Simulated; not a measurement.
**CdTe (element-swapped structure): how the settings move a single-point run**

Question: which choices in the input matter for CdTe (element-swapped structure)?

Computed with an electronic-structure code (reference: DFT r2SCAN, plane waves, PAW, scalar-relativistic, no spin polarisation, unless a step's input says otherwise).

## Step 1: The structure to begin with

It takes space group Fm-3m (No. 225, cubic). The conventional cell has a = 6.240 Å, b = 6.240 Å, c = 6.240 Å, α = 90.00°, β = 90.00°, γ = 90.00°. Te (site symmetry m-3m) has 6 Cd at 3.12 Å as nearest neighbours. Around Cd (site symmetry m-3m) lie 6 Te at 3.12 Å.

As a file:

```cif
data_structure
_symmetry_space_group_name_H-M 'P 1'
_symmetry_Int_Tables_number 1
_cell_length_a 4.4121
_cell_length_b 4.4121
_cell_length_c 4.4121
_cell_angle_alpha 60.000
_cell_angle_beta 60.000
_cell_angle_gamma 60.000
_cell_volume 60.73
loop_
_atom_site_label
_atom_site_type_symbol
_atom_site_fract_x
_atom_site_fract_y
_atom_site_fract_z
_atom_site_occupancy
Te1 Te 0.50000 0.50000 0.50000 1
Cd1 Cd 0.00000 0.00000 0.00000 1
```

## Step 2: Baseline

The input, input.yaml:

```yaml
crystal:
  lattice:
    - [0.0, 3.119794, 3.119794]
    - [3.119794, 0.0, 3.119794]
    - [3.119794, 3.119794, 0.0]
  atoms:
    - { symbol: Te, position: [0.5, 0.5, 0.5] }
    - { symbol: Cd, position: [0.0, 0.0, 0.0] }
  symmetry: { tolerance: 0.0003 }
kpoints:
  mp_grid: { grid: [5, 5, 5], shift: [0, 0, 0] }
magnetization:
  spin_polarized: false
scf:
  occupations: { method: fermi_dirac }
hamiltonian:
  pseudopotentials: { kind: paw }
  xc: r2scan
basis:
  ecutwfc: 500
output:
  forces: true
  stress: true
  eigenvalues: true
```

Started as:

```
dft run input.yaml --threads 1 --pin off --max-ram 2560MiB --backend cpu --events-out ev --progress --plain --runs-dir out
```

The program printed, cut to the lines that bear on the results:

```text
Warning: RAYON_NUM_THREADS=1 ignored (pool sized by the plan → 1); use --threads N
[...]
Pseudopotentials: kind: paw
Pseudopotential: Te, paw, valence charge 16, recommended cutoff 500 eV (meta_gga), Te.paw
Pseudopotential: Cd, paw, valence charge 20, recommended cutoff 500 eV (meta_gga), Cd.paw
Functional definition: r2SCAN
[...]
Crystal: 2 atoms, lattice volume = 60.731 Å³
Basis set: ecut = 500 eV, 1471 PW (Γ), exchange–correlation on 144×144×144 points (64 copies of the dense FFT grid, shifted against one another)
Bands: 22, of which v1, the nominal top of the filled ones, is band 18 counted from 1 (17 counted from 0)
Symmetry: 48 space group operations
Space group: Fm-3m (ITA 225), of the structure as read, at distance tolerance 1.2e-3 Å
k-points: 10 of 125
[...]
SCF iter   1: F=—  HF=-15263.744149 eV  |F-HF|=—  |Δ(HF+E_count)|=         —  Δρ=5.30e-3  dr2=1.05e-2  dr2_τ=1.05e-2  ethr=1.77e-3  ⟨swp⟩=5.8  Hψ=1001  notcnv=0
[...]
SCF iter   6: F=-15263.753236 eV  HF=-15263.753236 eV  |F-HF|=4.59e-9  |Δ(HF+E_count)|=   8.41e-8  Δρ=1.40e-5  dr2=6.16e-8  dr2_τ=5.43e-9  ethr=2.78e-10  ⟨swp⟩=4.9  Hψ=1176  notcnv=0
[...]
SCF converged after 6 iterations
Free energy (F): -15263.753236 eV
[...]
E sigma→0 (E₀):  -15263.740743 eV
Entropy (-TS):   -0.024986 eV (-12.493 meV/atom)
Fermi energy:    8.935444 eV
[...]
--- Forces (eV/Å), atoms counted from 1 ---
  atom   1  Te     0.00000000    -0.00000000     0.00000000
  atom   2  Cd    -0.00000000     0.00000000     0.00000000
[...]
--- Stress (GPa, compression-positive) ---
       -3.314443      -0.000000      -0.000000
       -0.000000      -3.314443      -0.000000
        0.000000      -0.000000      -3.314443
  P = ⅓ Tr σ = -3.3144 GPa (-33.144 kbar)
--- Band table (eV; the first three rows and the last of 10) ---
  k-point 0: bands = ["-96.3008", "-56.4560", "-56.4560", "-56.4560", "-27.9481", "-27.9481", "-27.9414", "-27.9414", "-27.9414", "-2.7071", "0.2890", "0.2890", "0.3212", "0.3212", "0.3212", "8.4179", "8.4179", "8.4179", "9.4493", "16.4081", "16.4081", "16.4081"]
[...]
```

Wall time 3.5 s (1 thread of an x86-64 CPU, shared host); peak memory 0.64 GiB.

## Step 3: Changing settings: mp_grid.grid [6, 6, 6], lower_state_search off, ecutwfc 25.7 Ry

input.yaml, as its differences from that of step 2:

```diff
@@ -10,3 +10,3 @@
 kpoints:
-  mp_grid: { grid: [5, 5, 5], shift: [0, 0, 0] }
+  mp_grid: { grid: [6, 6, 6], shift: [0, 0, 0] }
 magnetization:
@@ -15,2 +15,3 @@
   occupations: { method: fermi_dirac }
+  lower_state_search: "off"
 hamiltonian:
@@ -19,3 +20,3 @@
 basis:
-  ecutwfc: 500
+  ecutwfc: "25.7 Ry"
 output:
```

Started as:

```
dft run input.yaml --threads 1 --pin off --max-ram 2560MiB --backend cpu --events-out ev --progress --plain --runs-dir out
```

The program printed, cut to the lines that bear on the results:

```text
Warning: basis.ecutwfc = 349.6663132609458 eV is below the records' recommended 500 eV, and the density's cutoff is lower with it unless basis.ecutrho_ratio is high enough to keep the records' density cutoff: compare with a run at a higher cutoff
Warning: RAYON_NUM_THREADS=1 ignored (pool sized by the plan → 1); use --threads N
[...]
[... 4 set-up lines as earlier in the session ...]
[...]
Crystal: 2 atoms, lattice volume = 60.731 Å³
Basis set: ecut = 349.6663132609458 eV, 893 PW (Γ), exchange–correlation on 108×108×108 points (64 copies of the dense FFT grid, shifted against one another)
Bands: 22, of which v1, the nominal top of the filled ones, is band 18 counted from 1 (17 counted from 0)
[... 2 set-up lines as earlier in the session ...]
k-points: 16 of 216
[...]
SCF iter   1: F=-15263.733659 eV  HF=-15263.727155 eV  |F-HF|=6.50e-3  |Δ(HF+E_count)|=         —  Δρ=5.58e-3  dr2=1.72e-2  dr2_τ=1.25e-2  ethr=1.77e-3  ⟨swp⟩=5.5  Hψ=1591  notcnv=0
[...]
SCF iter   6: F=-15263.736211 eV  HF=-15263.736211 eV  |F-HF|=4.55e-9  |Δ(HF+E_count)|=   1.56e-7  Δρ=1.09e-5  dr2=3.83e-8  dr2_τ=3.72e-9  ethr=2.78e-10  ⟨swp⟩=6.3  Hψ=1554  notcnv=0
[...]
SCF converged after 6 iterations
Free energy (F): -15263.736211 eV
[...]
E sigma→0 (E₀):  -15263.726621 eV
Entropy (-TS):   -0.019180 eV (-9.590 meV/atom)
Fermi energy:    9.025456 eV
[...]
--- Forces (eV/Å), atoms counted from 1 ---
  atom   1  Te     0.00000000    -0.00000000     0.00000000
  atom   2  Cd    -0.00000000     0.00000000     0.00000000
[...]
--- Stress (GPa, compression-positive) ---
       -3.299746      -0.000000       0.000000
       -0.000000      -3.299746       0.000000
       -0.000000      -0.000000      -3.299746
  P = ⅓ Tr σ = -3.2997 GPa (-32.997 kbar)
--- Band table (eV; the first three rows and the last of 16) ---
[... band rows left out ...]
[...]
```

Run time: 2.6 s. Hardware: 1 thread of an x86-64 CPU, shared host; peak memory 0.5 GiB.

Changing the k-point mesh, search for lower states and cutoff moves the energy by +8.5 meV/atom. The log warns that the cutoff is under what these potentials recommend, so the shift holds truncation error.

## Step 4: Changing settings: ecutwfc 700 eV

input.yaml, as its differences from that of step 2:

```diff
@@ -19,3 +19,3 @@
 basis:
-  ecutwfc: 500
+  ecutwfc: "700 eV"
 output:
```

Started as:

```
dft run input.yaml --threads 1 --pin off --max-ram 2560MiB --backend cpu --events-out ev --progress --plain --runs-dir out
```

The program printed, cut to the lines that bear on the results:

```text
Warning: RAYON_NUM_THREADS=1 ignored (pool sized by the plan → 1); use --threads N
[...]
[... 4 set-up lines as earlier in the session ...]
[...]
Crystal: 2 atoms, lattice volume = 60.731 Å³
Basis set: ecut = 700 eV, 2637 PW (Γ), exchange–correlation on 160×160×160 points (64 copies of the dense FFT grid, shifted against one another)
Bands: 22, of which v1, the nominal top of the filled ones, is band 18 counted from 1 (17 counted from 0)
[... 2 set-up lines as earlier in the session ...]
k-points: 10 of 125
[...]
SCF iter   1: F=—  HF=-15263.747767 eV  |F-HF|=—  |Δ(HF+E_count)|=         —  Δρ=5.44e-3  dr2=1.07e-2  dr2_τ=9.63e-3  ethr=1.77e-3  ⟨swp⟩=6.2  Hψ=1029  notcnv=0
[...]
SCF iter   6: F=-15263.756509 eV  HF=-15263.756509 eV  |F-HF|=2.48e-8  |Δ(HF+E_count)|=   1.07e-7  Δρ=1.68e-5  dr2=8.38e-8  dr2_τ=5.93e-9  ethr=2.78e-10  ⟨swp⟩=4.9  Hψ=1181  notcnv=0
[...]
SCF converged after 6 iterations
Free energy (F): -15263.756509 eV
[...]
E sigma→0 (E₀):  -15263.744015 eV
Entropy (-TS):   -0.024987 eV (-12.494 meV/atom)
Fermi energy:    8.935407 eV
[...]
--- Forces (eV/Å), atoms counted from 1 ---
  atom   1  Te     0.00000000    -0.00000000    -0.00000000
  atom   2  Cd    -0.00000000    -0.00000000     0.00000000
[...]
--- Stress (GPa, compression-positive) ---
       -3.321264      -0.000000       0.000000
        0.000000      -3.321264      -0.000000
       -0.000000      -0.000000      -3.321264
  P = ⅓ Tr σ = -3.3213 GPa (-33.213 kbar)
--- Band table (eV; the first three rows and the last of 10) ---
  k-point 0: bands = ["-96.3044", "-56.4535", "-56.4535", "-56.4535", "-27.9488", "-27.9488", "-27.9421", "-27.9421", "-27.9421", "-2.7074", "0.2923", "0.2923", "0.3244", "0.3244", "0.3244", "8.4177", "8.4177", "8.4177", "9.4487", "16.4081", "16.4081", "16.4081"]
[...]
```

Wall time 4.7 s (1 thread of an x86-64 CPU, shared host); peak memory 0.74 GiB.

Changing the cutoff moves the energy by -1.6 meV/atom. More plane waves (700 against 500 eV) lower the energy, so the reference carries about that much basis error.

## Step 5: Changed: eigensolver.kind davidson, mixing.algorithm msr1, mixing.beta 0.7, basis.precision f64

input.yaml, as its differences from that of step 2:

```diff
@@ -15,2 +15,4 @@
   occupations: { method: fermi_dirac }
+  eigensolver: { kind: davidson }
+  mixing: { algorithm: msr1, beta: 0.7 }
 hamiltonian:
@@ -20,2 +22,3 @@
   ecutwfc: 500
+  precision: f64
 output:
```

Started as:

```
dft run input.yaml --threads 1 --pin off --max-ram 2560MiB --backend cpu --events-out ev --progress --plain --runs-dir out
```

The program printed, cut to the lines that bear on the results:

```text
Warning: RAYON_NUM_THREADS=1 ignored (pool sized by the plan → 1); use --threads N
[...]
[... 4 set-up lines as earlier in the session ...]
[...]
Crystal: 2 atoms, lattice volume = 60.731 Å³
Basis set: ecut = 500 eV, 1471 PW (Γ), exchange–correlation on 144×144×144 points (64 copies of the dense FFT grid, shifted against one another)
Bands: 22, of which v1, the nominal top of the filled ones, is band 18 counted from 1 (17 counted from 0)
[... 2 set-up lines as earlier in the session ...]
k-points: 10 of 125
[...]
SCF iter   1: F=—  HF=-15263.743671 eV  |F-HF|=—  |Δ(HF+E_count)|=         —  Δρ=5.29e-3  dr2=1.02e-2  dr2_τ=1.05e-2  ethr=1.77e-3  ⟨swp⟩=9.3  Hψ=945  notcnv=0
[...]
SCF iter   6: F=-15263.753236 eV  HF=-15263.753236 eV  |F-HF|=1.85e-8  |Δ(HF+E_count)|=   4.05e-7  Δρ=1.14e-5  dr2=4.92e-8  dr2_τ=2.38e-9  ethr=3.72e-9  ⟨swp⟩=3.0  Hψ=461  notcnv=0
[...]
SCF converged after 6 iterations
Free energy (F): -15263.753236 eV
[...]
E sigma→0 (E₀):  -15263.740743 eV
Entropy (-TS):   -0.024986 eV (-12.493 meV/atom)
Fermi energy:    8.935453 eV
[...]
--- Forces (eV/Å), atoms counted from 1 ---
  atom   1  Te     0.00000000    -0.00000000     0.00000000
  atom   2  Cd    -0.00000000     0.00000000    -0.00000000
[...]
--- Stress (GPa, compression-positive) ---
       -3.314454      -0.000000       0.000000
        0.000000      -3.314454       0.000000
       -0.000000       0.000000      -3.314454
  P = ⅓ Tr σ = -3.3145 GPa (-33.145 kbar)
--- Band table (eV; the first three rows and the last of 10) ---
  k-point 0: bands = ["-96.3007", "-56.4559", "-56.4559", "-56.4559", "-27.9480", "-27.9480", "-27.9414", "-27.9414", "-27.9414", "-2.7071", "0.2891", "0.2891", "0.3212", "0.3212", "0.3212", "8.4180", "8.4180", "8.4180", "9.4493", "16.4080", "16.4080"]
[...]
```

It took 4.4 s on 1 thread of an x86-64 CPU, shared host; peak memory 0.63 GiB.

Energy and cycle count are those of the reference, so the change (solver, mixing and arithmetic precision) left the result and the number of cycles as they were.

## Step 6: Changing settings: mixing.algorithm anderson, mixing.beta 0.1, mixing.ndim 2, dispersion d4

input.yaml, as its differences from that of step 2:

```diff
@@ -15,2 +15,3 @@
   occupations: { method: fermi_dirac }
+  mixing: { algorithm: anderson, beta: 0.1, ndim: 2 }
 hamiltonian:
@@ -18,2 +19,3 @@
   xc: r2scan
+  dispersion: d4
 basis:
@@ -24 +26,5 @@
   eigenvalues: true
+  write_density: true
+  write_potential: true
+  elf: true
+  volumetric_format: npy
```

Started as:

```
dft run input.yaml --threads 1 --pin off --max-ram 2560MiB --backend cpu --events-out ev --progress --plain --runs-dir out
```

The program printed, cut to the lines that bear on the results:

```text
Warning: RAYON_NUM_THREADS=1 ignored (pool sized by the plan → 1); use --threads N
[...]
[... 4 set-up lines as earlier in the session ...]
[...]
Crystal: 2 atoms, lattice volume = 60.731 Å³
Basis set: ecut = 500 eV, 1471 PW (Γ), exchange–correlation on 144×144×144 points (64 copies of the dense FFT grid, shifted against one another)
Bands: 22, of which v1, the nominal top of the filled ones, is band 18 counted from 1 (17 counted from 0)
[... 2 set-up lines as earlier in the session ...]
k-points: 10 of 125
[...]
SCF iter   1: F=—  HF=-15264.023937 eV  |F-HF|=—  |Δ(HF+E_count)|=         —  Δρ=5.30e-3  dr2=1.05e-2  dr2_τ=1.05e-2  ethr=1.77e-3  ⟨swp⟩=5.8  Hψ=1001  notcnv=0
[...]
SCF iter  23: F=-15264.033024 eV  HF=-15264.033024 eV  |F-HF|=7.10e-8  |Δ(HF+E_count)|=   1.26e-8  Δρ=1.43e-5  dr2=7.24e-8  dr2_τ=7.69e-9  ethr=2.78e-10  ⟨swp⟩=7.7  Hψ=1182  notcnv=0
[...]
SCF converged after 23 iterations
Stability not checked: this state was not tested for a lower state beside it, because the mixer in use, unlike msr1, does not test its closes by its own steps (another_mixer; see scf.mixing.algorithm and scf.lower_state_search)
Free energy (F): -15264.033024 eV
[...]
E sigma→0 (E₀):  -15264.020531 eV
Entropy (-TS):   -0.024985 eV (-12.493 meV/atom)
Fermi energy:    8.935257 eV
[...]
--- Forces (eV/Å), atoms counted from 1 ---
  atom   1  Te     0.00000000    -0.00000000     0.00000000
  atom   2  Cd    -0.00000000     0.00000000     0.00000000
[...]
--- Stress (GPa, compression-positive) ---
       -3.990009      -0.000000      -0.000000
        0.000000      -3.990009       0.000000
        0.000000      -0.000000      -3.990009
  P = ⅓ Tr σ = -3.9900 GPa (-39.900 kbar)
--- Band table (eV; the first three rows and the last of 10) ---
[... band rows left out ...]
[...]
```

It took 6.5 s on 1 thread of an x86-64 CPU, shared host; peak memory 0.63 GiB.

The energy moves by -139.9 meV/atom, nearly all of it the dispersion term itself (-139.9 meV/atom); that offset belongs to the model and is no gain or loss of stability; the pressure goes from -3.3 to -4.0 GPa.

## Step 7: Side by side

```tsv
run	ending	energy change	pressure (GPa)	gap (eV)	force (eV/Å)	cycles	time
reference	converged	0	-3.3	0.00	0.00	6	3.5 s
1: mp_grid.grid [6, 6, 6], lower_state_search off, ecutwfc 25.7 Ry	converged	+8.5 meV/atom	-3.3	0.00	0.00	6	2.6 s
2: ecutwfc 700 eV	converged	-1.6 meV/atom	-3.3	0.00	0.00	6	4.7 s
3: eigensolver.kind davidson, mixing.algorithm msr1, mixing.beta 0.7, basis.precision f64	converged	0.0 meV/atom	-3.3	0.00	0.00	6	4.4 s
4: mixing.algorithm anderson, mixing.beta 0.1, mixing.ndim 2, dispersion d4	converged	-139.9 meV/atom (offset of the dispersion model)	-4.0	0.00	0.00	23	6.5 s
```

Times don't compare one to one where runs were asked for different outputs or read a saved state (see the inputs); cycles may leave out searches for a lower state.

Residual by cycle in the longest SCF loop of each run; runs are numbered as in the table. The quantity is the density residual dr2, in eV.

```tsv
cycle	reference	run 1	run 2	run 3	run 4
1	0.0105	0.0172	0.0107	0.0102	0.0105
3	1.7e-4	5.5e-4	1.6e-4	1.9e-4	0.00395
5	9.5e-7	7.9e-7	9.8e-7	1.3e-6	5.1e-4
7	-	-	-	-	1.9e-5
9	-	-	-	-	4.6e-6
11	-	-	-	-	2.5e-6
13	-	-	-	-	1.3e-6
15	-	-	-	-	7.4e-7
17	-	-	-	-	4.3e-7
19	-	-	-	-	2.4e-7
21	-	-	-	-	1.3e-7
23	-	-	-	-	7.2e-8
```

Of the converged runs whose energies compare with the reference's, «mp_grid.grid [6, 6, 6], lower_state_search off, ecutwfc 25.7 Ry» moves the energy most (+8.5 meV/atom). Semilocal functionals close small gaps, so the missing gap need not be the real solid's. Run 1 ran under the cutoff that the potentials recommend, as the log warns, so basis error is mixed into its values.

The reference has limits of its own: its mesh is coarse for a cell with so small a gap or none; the structure is made up and not relaxed.
